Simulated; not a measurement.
## Energy ranking of In₂Te₂O structures

Theory: DFT PBE, scalar-relativistic, plane waves, PAW. All cells share a 420 eV cutoff and Γ-centred k meshes spaced at most about 0.3 Å⁻¹ (about 0.25 or finer for metals, 2π included). No spin polarisation.

The zero of energy is the elements' standard structures at the same level (O₂ as a molecule); no fitted shifts are applied.

These are static total energies at zero pressure. Only the structures computed here compete, so a lower one can exist. Weakly bound directions are ill-defined at this level, which has no dispersion term (P-3m1, P4/nmm, R3m), and this can change margins and order among such cells. These runs have no spin–orbit coupling, which can matter for Te. Kohn–Sham gaps at this level usually fall short of measured ones. The missing spin–orbit coupling can work the other way here. The reference form of Te is held partly by dispersion forces, which this level lacks.

Invented guesses were relaxed alike, and ends that match in structure were merged. ΔE counts from the first row. Coordination counts O or Te atoms around In (for each partner element, those within 1.25 times its shortest distance or 1.15 times the sum of covalent radii, where it is the nearest in units of that sum or under 1.3; a plus sign parts groups by distance over the sum of covalent radii; a slash parts the counts of unlike sites). The ends were matched against large subsets of the Crystallography Open Database and the Materials Project, so a missing match doesn't prove that a structure is unreported.

```csv
#,reached from,type and space group,atoms,Å³/atom,coordination,ΔE (meV/atom),gap on mesh (eV),in databases
1,random cell,P-3m1 (No. 164),5,35.8,In 4,0,1.09,no match
2,a cell proposed by chemical analogy,Imm2 (No. 44),5,33.8,In 4,13,1.14,no match
3,a cell proposed by chemical analogy,Cmc2_1 (No. 36),10,33.6,In 4,15,1.20,no match
4,a cell proposed by chemical analogy,P4/nmm (No. 129),10,26.6,In 5/8+1,64,0.00,no match
5,a cell proposed by chemical analogy,R3m (No. 160),5,30.2,In 4/3+3,97,0.31,no match
```

The lowest: Space group P-3m1 (No. 164), trigonal, a = 4.436 Å, c = 10.497 Å. In is surrounded by 1 O at 1.97 Å and 3 Te at 2.87 Å; Te is surrounded by 3 In at 2.87 Å; around O lie 2 In at 1.97 Å. Its energy over the elements is −0.569 eV/atom. A negative formation energy is needed for stability but isn't enough: competing phases decide. An observed structure of this formula, if there is one, may be missing.

```
CELL_PARAMETERS angstrom
4.43645 0.00000 0.00000
-2.21822 3.84208 0.00000
0.00000 0.00000 10.49734
ATOMIC_POSITIONS crystal
In 0.00000 0.00000 0.81232
In 0.00000 0.00000 0.18768
Te 0.33333 0.66667 0.31113
Te 0.66667 0.33333 0.68887
O 0.00000 0.00000 0.00000
```

The second: Space group Imm2 (No. 44), orthorhombic, a = 4.478 Å, b = 12.395 Å, c = 6.081 Å. In has 1 O at 2.02 Å and 3 Te at 2.83–2.89 Å; Te has 3 In at 2.83–2.89 Å; O has 2 In at 2.02 Å. Counting O or Te atoms around In, the first and the second both have In 4. Cells relaxed within their symmetry can be saddle points. Some types were kept out of the candidates beforehand, so the set may lack a known form.
